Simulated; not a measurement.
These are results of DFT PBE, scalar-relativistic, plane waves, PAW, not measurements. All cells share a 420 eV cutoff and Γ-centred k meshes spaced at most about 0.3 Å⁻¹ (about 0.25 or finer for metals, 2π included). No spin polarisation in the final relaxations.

Each of these unrelaxed guesses is relaxed in cell and atoms within its symmetry. A guess keeps its type if space group and coordination stay and the shape of the cell changes little (axis ratios within about 15 %, angles within 6°); the volume may change.

1. Be2N

```
Be N
1.0
     2.05022    1.18370    1.83991
    -2.05022    1.18370    1.83991
     0.00000   -2.36739    1.83991
Be N
2 1
Direct
  0.76890 0.76890 0.76890
  0.23110 0.23110 0.23110
  0.50000 0.50000 0.50000
```

2. BBr6

```
B Br
1.0
    -4.14442    4.14442    4.14442
     4.14442   -4.14442    4.14442
     4.14442    4.14442   -4.14442
B Br
1 6
Direct
  0.00000 0.00000 0.00000
  0.00000 0.29155 0.29155
  0.00000 0.70845 0.70845
  0.29155 0.00000 0.29155
  0.70845 0.00000 0.70845
  0.29155 0.29155 0.00000
  0.70845 0.70845 0.00000
```

3. Rb2InH6

```
Rb In H
1.0
     0.00000    4.20635    4.20635
     4.20635    0.00000    4.20635
     4.20635    4.20635    0.00000
Rb In H
2 1 6
Direct
  0.75000 0.75000 0.75000
  0.25000 0.25000 0.25000
  0.00000 0.00000 0.00000
  0.75787 0.75787 0.24213
  0.75787 0.24213 0.75787
  0.24213 0.75787 0.24213
  0.24213 0.24213 0.75787
  0.24213 0.75787 0.75787
  0.75787 0.24213 0.24213
```

4. Be2Ga2C3

```
Be Ga C
1.0
     4.34494    0.00000    0.00000
    -2.17247    3.76283    0.00000
     0.00000    0.00000    6.70503
Be Ga C
2 2 3
Direct
  0.33333 0.66667 0.50000
  0.66667 0.33333 0.50000
  0.00000 0.00000 0.16713
  0.00000 0.00000 0.83287
  0.00000 0.00000 0.50000
  0.33333 0.66667 0.00000
  0.66667 0.33333 0.00000
```

Problem. Which guesses survive the relaxation?

Solution. Guesses 2 and 3 keep their type.

```tsv
guess	kept	start group	end group	V start (Å³/atom)	V end	b/a and c/a, end over start	nearest neighbours start	nearest neighbours end
1	no	R-3m	R-3m	8.9	7.5	1.00, 1.42	Be 1, N 2	Be 1, N 2
2	yes	Im-3m	Im-3m	40.7	39.3	1.00, 1.00	B 6, Br 1	B 6, Br 1
3	yes	Fm-3m	Fm-3m	16.5	18.0	1.00, 1.00	H 1, In 6, Rb 12	H 1, In 6, Rb 12
4	no	P6/mmm	P6/mmm	15.7	12.7	1.00, 2.87	Be 6, C 8/9, Ga 2	Be 6, C 3/6, Ga 7
```

Neighbours count within 15 % of an atom's shortest distance; end groups are read at 0.02 Å (0.05 Å in metals).

No dispersion correction is applied, so the spacing and binding between layers, chains or molecules are poorly described (BBr6 Im-3m, Be2Ga2C3 P6/mmm). In Be2N R-3m, BBr6 Im-3m an odd number of electrons in the primitive cell allows no gap without spin; a larger cell or a magnetic state could open one. A magnetic state wasn't ruled out in cells without spin, among them BBr6 Im-3m, Rb2InH6 Fm-3m. Cells relaxed within their symmetry can be saddle points.

In counts of neighbours, a slash parts the counts of unlike sites.

Run times: 4 of the runs behind this (PBE cell relaxation; inputs of 3 to 9 atoms) needed 14 s to 1.7 min of wall time each, on one thread of various AMD EPYC and Intel Xeon processors. Launch command of the longest: `dft run input.yaml --threads 1 --pin off --max-ram 2560MiB --backend cpu --events-out ev --progress --plain --runs-dir out`. The hosts were shared, so the times are rough. The program was a development build.
